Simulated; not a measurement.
A single-point calculation of a 12-atom cell of SnGe3O8 built on the rutile structure (relaxed group Cmmm) with the program, at the level PBE0. The cell was relaxed beforehand with r2SCAN.

input.yaml:
```yaml
crystal:
  lattice:
    - [3.2036564914, -3.1564939086, 0.0]
    - [3.2036564914, 3.1564939086, 0.0]
    - [0.0, 0.0, 5.9199021286]
  atoms:
    - { symbol: Ge, position: [0.5, 0.5, 0.0] }
    - { symbol: Ge, position: [0.0, 0.0, 0.7568604777] }
    - { symbol: O, position: [0.1947034501, 0.1947034501, 0.0] }
    - { symbol: O, position: [0.8052965499, 0.8052965499, 0.0] }
    - { symbol: O, position: [0.7002608374, 0.2997391626, 0.7663546454] }
    - { symbol: O, position: [0.2997391626, 0.7002608374, 0.7663546454] }
    - { symbol: Sn, position: [0.5, 0.5, 0.5] }
    - { symbol: Ge, position: [0.0, 0.0, 0.2431395223] }
    - { symbol: O, position: [0.1817435596, 0.1817435596, 0.5] }
    - { symbol: O, position: [0.8182564404, 0.8182564404, 0.5] }
    - { symbol: O, position: [0.7002608374, 0.2997391626, 0.2336453546] }
    - { symbol: O, position: [0.2997391626, 0.7002608374, 0.2336453546] }
kpoints:
  mp_grid: { grid: [4, 4, 4] }
  band_path:
    path:
      - [0.0, 0.0, 0.0]
      - [0.5, 0.5, 0.0]
      - [0.5073065623, 0.4926934377, 0.0]
      - [0.4926934377, -0.4926934377, 0.0]
      - [0.0, 0.0, 0.5]
      - [0.4926934377, -0.4926934377, 0.5]
      - [0.5073065623, 0.4926934377, 0.5]
      - [0.5, 0.5, 0.5]
      - [0.5, 0.0, 0.0]
    npoints: 1
hamiltonian:
  xc: pbe0
scf:
  occupations: { method: fixed }
  n_extra_bands: 7
output:
  forces: true
  stress: true
  eigenvalues: true
  write_density: true
  write_potential: true
  elf: true
  volumetric_format: npy
```

Wall time 82 s on 1 × NVIDIA H100 80GB HBM3 with 2 threads of AMD EPYC 7R13 Processor (Zen 3) (shared host); peak host memory 3.5 GiB.

Main lines of the log:
```
scf.n_extra_bands = 7 over 52 filled bands (N_el = 104.0): the run solves 59 bands
Pseudopotential: Ge, paw, valence charge 14, recommended cutoff 420 eV (normal)
Pseudopotential: O, paw, valence charge 6, recommended cutoff 420 eV (normal)
Pseudopotential: Sn, paw, valence charge 14, recommended cutoff 420 eV (normal)
Functional definition: PBE0
Crystal: 12 atoms, lattice volume = 119.728 Å³
Basis set: ecut = 420 eV, 2347 PW (Γ)
Symmetry: 8 space group operations
Space group: Cmmm (ITA 65)
k-points: 21 of 64
[warm-up without exact exchange]
SCF iter   1: HF=-23447.441286 eV  Δρ=1.63e-3  dr2=3.02e-3
SCF iter   2: HF=-23447.449097 eV  Δρ=1.40e-3  dr2=1.82e-3
SCF iter   3: HF=-23447.448948 eV  Δρ=5.84e-4  dr2=1.59e-4
SCF 1 stopped early in 3 iterations: F = -23447.449240 eV  dr2 = 1.59e-4
[exact exchange on]
Exchange kernel: α = 0.2500, full range, Wigner–Seitz truncation, v(0) = 13210.9249 eV·Å³, q-mesh 4×4×4
SCF iter   1: HF=-23453.159658 eV  Δρ=1.27e-2  dr2=8.73e-2
SCF iter   2: HF=-23453.123340 eV  Δρ=5.63e-3  dr2=2.04e-2
SCF iter   3: HF=-23453.179682 eV  Δρ=3.03e-3  dr2=7.82e-3
SCF iter   4: HF=-23453.177234 eV  Δρ=6.06e-4  dr2=3.88e-4
SCF iter   5: HF=-23453.178184 eV  Δρ=3.88e-4  dr2=1.42e-4
SCF iter   6: HF=-23453.178150 eV  Δρ=4.33e-5  dr2=1.04e-5
SCF 2 stopped early in 6 iterations: F = -23453.178151 eV  dr2 = 1.04e-5
hybrid outer 1: dexx = +6.687e-2 eV, tail = 2.89e-4 eV
SCF iter   1: HF=-23453.177973 eV  Δρ=9.53e-5  dr2=8.46e-6
SCF iter   2: HF=-23453.177976 eV  Δρ=3.70e-5  dr2=1.26e-6
SCF iter   3: HF=-23453.177979 eV  Δρ=1.94e-5  dr2=3.00e-7
SCF iter   4: HF=-23453.177979 eV  Δρ=6.76e-6  dr2=3.40e-8
SCF iter   5: HF=-23453.177979 eV  Δρ=3.62e-6  dr2=8.80e-9
SCF iter   6: HF=-23453.177979 eV  Δρ=1.22e-6  dr2=1.11e-9
SCF 3 converged in 6 iterations: F = -23453.177979 eV  dr2 = 1.11e-9
hybrid outer 2: dexx = +3.535e-6 eV, tail = 9.86e-8 eV, Δε = 4.64e-3 eV, ΔF = 5.44e-3 eV/Å
SCF iter   1: HF=-23453.177979 eV  Δρ=3.28e-6  dr2=5.32e-9
SCF iter   2: HF=-23453.177979 eV  Δρ=7.43e-7  dr2=6.60e-10
SCF 4 converged in 2 iterations: F = -23453.177979 eV  dr2 = 6.60e-10
hybrid outer 3: dexx = +2.575e-9 eV, tail = 2.39e-9 eV, Δε = 6.33e-5 eV, ΔF = 3.50e-5 eV/Å
hybrid SCF converged: 3 outer / 14 inner (+3 warm-up)
Free energy (F): -23453.177979 eV
Fermi energy:    8.386037 eV
--- Per-component energies (eV) ---
  E_band       = -635.847243
  E_kinetic    = 1945.992323
  E_local      = -9745.266940
  E_nonlocal   = 1629.243859
  E_hartree    = 4258.876858
  E_xc         = -918.810770
  E_vxc        = -802.123085
  E_exx        = -402.787480
  E_paw        = -11381.967134
  E_vpaw       = -1375.892948
  E_ewald      = -8837.339909
  E_core_change = -1.139879
--- Forces (eV/Å), atoms counted from 1 ---
  atom   1  Ge      0.00000      0.00000      0.00000
  atom   2  Ge      0.00000      0.00000      0.01087
  atom   3  O     -0.08224      0.00000      0.00000
  atom   4  O       0.08224      0.00000      0.00000
  atom   5  O       0.00000      0.08148    -0.03016
  atom   6  O       0.00000    -0.08148    -0.03016
  atom   7  Sn      0.00000      0.00000      0.00000
  atom   8  Ge      0.00000      0.00000    -0.01087
  atom   9  O     -0.03853      0.00000      0.00000
  atom  10  O       0.03853      0.00000      0.00000
  atom  11  O       0.00000      0.08148      0.03016
  atom  12  O       0.00000    -0.08148      0.03016
--- Stress (GPa, compression-positive) ---
       -1.169045       0.000000       0.000000
        0.000000      -1.146633       0.000000
        0.000000       0.000000      -2.067832
  P = ⅓ Tr σ = -1.4612 GPa (-14.612 kbar)
```

bands.tsv, columns around the gap (it counts bands from 0):
```tsv
# k_distance	band_47	band_48	band_49	band_50	band_51	band_52	band_53	band_54	band_55
# fermi_ev = 8.386037
# [0, 0, 0] at k_distance = 0.000000
# [0.5, 0.5, 0] at k_distance = 0.980627
# [0.5073065623, 0.4926934377, 0] at k_distance = 0.995171
# [0.4926934377, -0.4926934377, 0] at k_distance = 2.371817
# [0, 0, 0.5] at k_distance = 3.486925
# [0.4926934377, -0.4926934377, 0.5] at k_distance = 4.467660
# [0.5073065623, 0.4926934377, 0.5] at k_distance = 5.844307
# [0.5, 0.5, 0.5] at k_distance = 5.858851
# [0.5, 0, 0] at k_distance = 6.736163
# levels_relative_to = fermi_ev
0.000	-1.615	-1.505	-0.751	-0.682	0.000	3.991	8.491	8.937	9.060
0.981	-1.382	-1.259	-1.212	-1.145	-1.026	6.998	7.198	7.767	7.963
0.995	-1.382	-1.258	-1.212	-1.146	-1.027	6.999	7.199	7.767	7.962
2.372	-1.382	-1.258	-1.212	-1.146	-1.027	6.999	7.199	7.767	7.962
3.487	-1.202	-0.936	-0.907	-0.684	-0.454	6.518	6.915	9.754	10.469
4.468	-1.237	-1.140	-1.103	-1.037	-0.791	7.618	7.783	8.116	8.312
5.844	-1.237	-1.140	-1.103	-1.037	-0.791	7.618	7.783	8.116	8.312
5.859	-1.229	-1.135	-1.110	-1.040	-0.790	7.616	7.783	8.116	8.312
6.736	-1.398	-1.029	-1.001	-0.733	-0.570	7.206	7.552	9.233	9.254
```
In order the rows are Γ, Y, C₀, Σ₀, Z, A₀, E₀, T, S.

Planar averages along the third cell vector, from rho_z.tsv and v_z.tsv (valence density with its augmentation; electrostatic potential energy of an electron, of which only differences have a meaning):
```csv
z (Å),ρ (e/Å³),v_es (eV)
0.00,1.624,2.90
0.15,1.401,3.38
0.44,0.618,6.44
0.59,0.451,8.14
0.74,0.423,8.49
0.89,0.516,7.06
1.18,1.132,3.64
1.33,1.520,2.69
1.48,1.583,2.68
1.63,1.229,3.66
1.92,0.484,7.04
2.07,0.362,8.39
2.22,0.358,8.76
2.37,0.460,8.22
2.66,0.964,6.52
2.81,1.229,6.08
2.96,1.337,5.95
3.11,1.229,6.08
3.40,0.674,7.24
3.55,0.460,8.22
3.70,0.358,8.76
3.85,0.362,8.39
4.14,0.778,5.23
4.29,1.229,3.66
4.44,1.583,2.68
4.59,1.520,2.69
4.88,0.751,5.28
5.03,0.516,7.06
5.18,0.423,8.49
5.33,0.451,8.14
5.62,0.960,4.73
5.77,1.401,3.38
```

With PBE0 the gap is 3.99 eV and direct, at Γ. With the atoms held, the mean pressure is -1.5 GPa (compression positive). (The program warns that its thresholds are loose for a hybrid's stress.) The largest force is 0.09 eV/Å.

The calculation is spin-unpolarised, and the structure need not be a phase that has been made.

Spin-orbit coupling is left out, which matters wherever the heavy atoms make up the band edges.

The meshes of the hybrids are coarse, so their gaps aren't converged to the digits shown.
